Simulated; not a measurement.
input.yaml

```yaml
crystal:
  lattice:
    - [-1.7811478729, 1.7885808515, 1.3651267562]
    - [1.7885808515, -1.7811478729, 1.3651267562]
    - [2.9887376313, 2.9887376313, -1.3515132423]
  atoms:
    - { symbol: Mn, position: [0.0009474629, 0.9990525371, 0.0], spin: 3.412 }
    - { symbol: Mn, position: [0.7490525371, 0.2509474629, 0.5], spin: -3.412 }
hamiltonian:
  xc: r2scan
  pseudopotentials:
    kind: paw
    paw:
      Mn: "pseudopotentials/Mn.paw"
basis:
  ecutwfc: 500
  fft_grid_basis: typed
kpoints:
  mp_grid: { grid: [15, 15, 9], shift: [0, 0, 0] }
magnetization:
  spin_polarized: true
scf:
  occupations: { method: fermi_dirac, width: 0.05 }
  lower_state_search: "off"
output:
  stress: true
```

Output

```
Engine: dft, x86_64-unknown-linux-gnu
Pseudopotentials: kind: paw
Pseudopotential: Mn, paw, valence charge 15, recommended cutoff 500 eV (meta_gga) 
Functional definition: r2SCAN
  parameter k0 = 0.174
  parameter k1 = 0.065
  parameter a1 = 4.9479
  exchange = r2scan_x(k0 = k0, k1 = k1, a1 = a1)
  correlation = r2scan_c
Crystal: 2 atoms, lattice volume = 29.165 Å³
Basis set: ecut = 500 eV, 735 PW (Γ), exchange–correlation on 96×96×144 points (64 copies of the dense FFT grid, shifted against one another)
Bands: 23, of which v1, the nominal top of the filled ones, is band 15 counted from 1 (14 counted from 0)
Symmetry: 2 space group operations
Space group: C2 (ITA 5), of the structure as read, at distance tolerance 3.1e-5 Å
Magnetic group: BNS 15.88 (UNI 95), of the structure as read, at distance tolerance 3.1e-5 Å
k-points: 544 of 2025 (time reversal used)
Non-local potential: Mn, projectors of the file, l = 0: 3, l = 1: 2, l = 2: 3, l = 3: 1
PAW form: soft (Blöchl's): semilocal exchange-correlation on the pseudo side does not see the compensation charge
PAW frozen core: Mn, regenerated for the run's functional (the file was generated under x = pbe(κ = 0.804, μ = 0.2195149727645171), c = pbe(β = 0.06672455060314922))
PAW one-centre angular grid: Mn, 590 points (default); XC on 160 Gauss nodes
Initial density: superposition of atomic densities (chi_scale 0.1, normalization cell)
Starting moments: Σ|m| = 6.824 μB on 2 of 2 sites
Starting magnetic order: antiferromagnet; an inversion exchanges its spin sublattices: spin-degenerate at every k-point
Initial wavefunctions: pseudopotential atomic-orbital guess
Functional: x = r2scan, c = r2scan; τ floored in thin density (d = 2e-4 eV/Å³)
iter 1 solved again at ethr=7.73e-4 eV; its pass at ethr=3.10e-3 eV (dr2=2.32e-1 eV) is discarded
SCF iter   1: F=-7807.357323 eV  HF=-7807.295285 eV  |F-HF|=6.20e-2  |Δ(HF+E_count)|=         —  Δρ=2.89e-2 (↑2.89e-2 ↓2.89e-2)  dr2=2.32e-1  dr2_τ=8.55e-3  dr2_m=1.47e-1  M=-0.000 μB ∫|m|=6.950 μB  β_m=0.30  ethr=7.73e-4  ⟨swp⟩=1.1  Hψ=133472  notcnv=0
Mixer restart at iter 1: flushing history
spin=Collinear: Kerker preconditioning applied to the charge; magnetization (m = ρ↑ − ρ↓) channel mixes plain (no charge-response kernel on spin).
spin-set hold released at iteration 1 (the charge has settled, or the pull on large starting moments outlasts its swing): the magnetisation degrees of freedom join the quasi-Newton model from the next iteration; the mixer history was flushed
SCF iter   2: F=-7807.519740 eV  HF=-7807.435090 eV  |F-HF|=8.46e-2  |Δ(HF+E_count)|=   1.40e-1  Δρ=2.53e-2 (↑2.53e-2 ↓2.53e-2)  dr2=4.61e-2  dr2_τ=3.83e-3  dr2_m=1.50e-1  M=0.000 μB ∫|m|=7.065 μB  β_m=0.30  ethr=7.73e-4  ⟨swp⟩=2.2  Hψ=45957  notcnv=0  defer=4  κ⁻¹=1.0e0(r=1)
SCF iter   3: F=-7807.553461 eV  HF=-7807.494920 eV  |F-HF|=5.85e-2  |Δ(HF+E_count)|=   5.98e-2  Δρ=2.06e-2 (↑2.06e-2 ↓2.06e-2)  dr2=2.03e-2  dr2_τ=2.06e-3  dr2_m=1.03e-1  M=-0.000 μB ∫|m|=7.166 μB  β_m=0.30  ethr=1.54e-4  ⟨swp⟩=2.1  Hψ=45530  notcnv=0  defer=1044  κ⁻¹=7.0e-2(r=2)
SCF iter   4: F=-7807.584715 eV  HF=-7807.585061 eV  |F-HF|=3.46e-4  |Δ(HF+E_count)|=   9.01e-2  Δρ=6.52e-3 (↑6.51e-3 ↓6.52e-3)  dr2=6.72e-3  dr2_τ=1.58e-4  dr2_m=8.62e-3  M=0.000 μB ∫|m|=7.399 μB  β_m=0.30  ethr=6.78e-5  ⟨swp⟩=2.9  Hψ=56194  notcnv=0  defer=1182  κ⁻¹=1.2e-2(r=3)
SCF iter   5: F=-7807.589324 eV  HF=-7807.588874 eV  |F-HF|=4.50e-4  |Δ(HF+E_count)|=   3.81e-3  Δρ=1.95e-3 (↑1.95e-3 ↓1.95e-3)  dr2=8.45e-4  dr2_τ=2.44e-5  dr2_m=5.97e-4  M=-0.000 μB ∫|m|=7.447 μB  β_m=0.30  ethr=2.24e-5  ⟨swp⟩=2.0  Hψ=48070  notcnv=0  defer=1762  κ⁻¹=6.0e-4(r=4)
SCF iter   6: F=-7807.590398 eV  HF=-7807.589857 eV  |F-HF|=5.41e-4  |Δ(HF+E_count)|=   9.83e-4  Δρ=9.49e-4 (↑9.49e-4 ↓9.49e-4)  dr2=2.47e-4  dr2_τ=5.86e-6  dr2_m=1.28e-4  M=0.000 μB ∫|m|=7.478 μB  β_m=0.30  ethr=2.82e-6  ⟨swp⟩=2.0  Hψ=50914  notcnv=0  defer=1766  κ⁻¹=2.1e-4(r=5)
SCF iter   7: F=-7807.590619 eV  HF=-7807.590587 eV  |F-HF|=3.13e-5  |Δ(HF+E_count)|=   7.30e-4  Δρ=5.30e-4 (↑5.30e-4 ↓5.30e-4)  dr2=1.23e-4  dr2_τ=2.38e-6  dr2_m=1.60e-5  M=-0.000 μB ∫|m|=7.482 μB  β_m=0.30  ethr=8.25e-7  ⟨swp⟩=2.0  Hψ=51276  notcnv=0  defer=1770  κ⁻¹=7.3e-5(r=6)
SCF iter   8: F=-7807.590693 eV  HF=-7807.590685 eV  |F-HF|=8.13e-6  |Δ(HF+E_count)|=   9.79e-5  Δρ=2.32e-4 (↑2.32e-4 ↓2.32e-4)  dr2=1.74e-5  dr2_τ=5.15e-7  dr2_m=6.31e-6  M=0.000 μB ∫|m|=7.492 μB  β_m=0.30  ethr=4.11e-7  ⟨swp⟩=2.0  Hψ=38886  notcnv=0  defer=1770  κ⁻¹=2.5e-5(r=7)
SCF iter   9: F=-7807.590721 eV  HF=-7807.590695 eV  |F-HF|=2.62e-5  |Δ(HF+E_count)|=   1.00e-5  Δρ=1.41e-4 (↑1.41e-4 ↓1.41e-4)  dr2=6.00e-6  dr2_τ=1.76e-7  dr2_m=1.99e-6  M=-0.000 μB ∫|m|=7.492 μB  β_m=0.30  ethr=5.79e-8  ⟨swp⟩=2.0  Hψ=39129  notcnv=0  defer=1770  κ⁻¹=3.8e-6(r=8)
SCF iter  10: F=-7807.590726 eV  HF=-7807.590729 eV  |F-HF|=2.65e-6  |Δ(HF+E_count)|=   3.35e-5  Δρ=7.39e-5 (↑7.39e-5 ↓7.33e-5)  dr2=2.59e-6  dr2_τ=3.48e-8  dr2_m=6.75e-7  M=0.000 μB ∫|m|=7.493 μB  β_m=0.30  ethr=2.00e-8  ⟨swp⟩=2.0  Hψ=40228  notcnv=0  defer=1770  κ⁻¹=7.5e-7(r=8)
SCF iter  11: F=-7807.590727 eV  HF=-7807.590728 eV  |F-HF|=1.24e-6  |Δ(HF+E_count)|=   5.50e-7  Δρ=4.03e-5 (↑4.03e-5 ↓4.02e-5)  dr2=7.80e-7  dr2_τ=1.49e-8  dr2_m=1.40e-7  M=-0.000 μB ∫|m|=7.491 μB  β_m=0.30  ethr=8.63e-9  ⟨swp⟩=2.0  Hψ=30944  notcnv=0  defer=1770  κ⁻¹=5.2e-7(r=8)
```

The calculation hadn't finished when its time ran out.

The r2SCAN equation of state behind this (2 atoms in its input) was stopped at its time limit after 3.4 min of wall time on 2 threads of Intel Xeon Platinum 8259CL (Skylake/Cascade Lake). Launch command: `dft run input.yaml --threads 2 --pin off --max-ram 6144MiB --backend cpu --events-out ev --progress --plain --runs-dir out`. The host was shared, and the program was a development build.
